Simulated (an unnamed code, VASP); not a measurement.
Two plane-wave programs on SiC

```
C Si
1.0
     6.18243    0.00000    0.00000
    -3.09121    5.35414    0.00000
     0.00000    0.00000   18.00000
C Si
4 4
Direct
  0.16667 0.33333 0.22222
  0.16667 0.83333 0.22222
  0.66667 0.33333 0.22222
  0.66667 0.83333 0.22222
  0.33333 0.16667 0.22222
  0.33333 0.66667 0.22222
  0.83333 0.16667 0.22222
  0.83333 0.66667 0.22222
```

Alike in both runs: task single point; functional PBE; dispersion D3(BJ); k mesh 6 × 6 × 1; occupations gaussian, width 0.05 eV; no spin polarisation.

|  | VASP | unnamed code |
| --- | --- | --- |
| version | VASP 6.6.1 | unnamed code |
| potentials or method | VASP PAW PBE potentials, release 64 (C, Si) | scalar-relativistic, plane waves, PAW |
| plane-wave cutoff (eV) | 520 | 420 |
| valence electrons in the cell | 32 | 32 |

```tsv
	VASP	unnamed code	unnamed code less VASP
gap on the k mesh at the Fermi level (eV)	2.55	2.55	+0.008
least direct gap on the mesh (eV)	2.57	2.58	+0.010
```

With one functional, cell and mesh, what is left measures potentials, basis and numerics.

Cost of the runs:

- unnamed code: 5.4 s of wall time on 1 thread of an Intel Xeon 6975P-C (Granite Rapids), started by `dft run input.yaml --threads 1 --pin off --max-ram 3072MiB --backend cpu --events-out ev --progress --plain --runs-dir out`.

Each time is that of a single run on a shared host, so it is rough. A time includes anything else that the run computed. The unnamed code was a development build. These times show the scale of the cost.
